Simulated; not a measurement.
# Deforming EuN

```xyz
2
Lattice="0.0000 2.6943 2.6943 2.6943 0.0000 2.6943 2.6943 2.6943 0.0000" Properties=species:S:1:pos:R:3 pbc="T T T"
Eu    0.0000    0.0000    0.0000
N     1.3471    1.3471    1.3471
```

Atoms are numbered in the order listed.

The cell was built from the zincblende type and relaxed in the same program, and has space group F-43m; it needn't be a known or the stable phase.

Where the f shell is localised, expect the real compound to differ from this run without U.

Other magnetic orders may lie lower; this is the state that the run reached.

Spin–orbit coupling is left out, though it moves levels of the heavy atoms by tenths of an eV or more.

Level of theory: DFT, PBE, all-electron LAPW, scalar-relativistic.

Settings: a Γ-centred 12×12×12 k mesh, Fermi–Dirac smearing of 0.08 eV, basis error target 0.25 meV/atom, spin-polarised from start moments Eu1 7 μB.

The unchanged cell is at 0.14 GPa, so energy changes include a term −P ΔV where the volume moves.

In a metal, stresses and small energies carry noise from the k mesh.

x, y and z are the Cartesian axes of the cell as listed; fractional coordinates follow a strain, and an engineering shear is twice the off-diagonal strain component.

With this change (equal xy, yz and zx engineering shear strains of -1.5 %), what becomes of the energy and stress and forces and moment?

Energy change +2 meV/atom; stress change (xx, yy, zz, yz, xz, xy) 0.05, 0.05, 0.05, 0.83, 0.83, 0.83 GPa, compression positive; change of the force on N2 (0.081, 0.081, 0.081) eV/Å; moment 6.00 → 6.00 μB.

With this change (x and y strained by +2 %, z held), what becomes of the energy and stress and moment?

Energy change +7 meV/atom; stress change (xx, yy, zz, yz, xz, xy) -3.16, -3.16, -2.83, 0.00, 0.00, 0.00 GPa, compression positive; moment 6.00 → 6.00 μB.

With atom 2 (N) moved by (0.0566, 0.0566, 0.0000) Å: energy change +10 meV/atom; stress change (xx, yy, zz, yz, xz, xy) 0.16, 0.16, 0.34, -1.19, -1.19, 0.11 GPa, compression positive; change of the force on N2 (-0.337, -0.337, 0.049) eV/Å; moment 6.00 → 6.00 μB.

What force constant does this one finite step give for N2 along its displacement (all its periodic images move with it)?

k = −ΔF·u/|u|² = 5.96 eV/Å², so the force pulls the atom back.

Timing: 4 timed runs behind this (inputs of 2 atoms) needed 1.8 to 15 min of wall time each, on one thread (processor not recorded). Launch command: `dft run input.yaml --threads 1 --pin off --max-ram 3072MiB --backend cpu --events-out ev --progress --plain --runs-dir out`. The program was a development build.
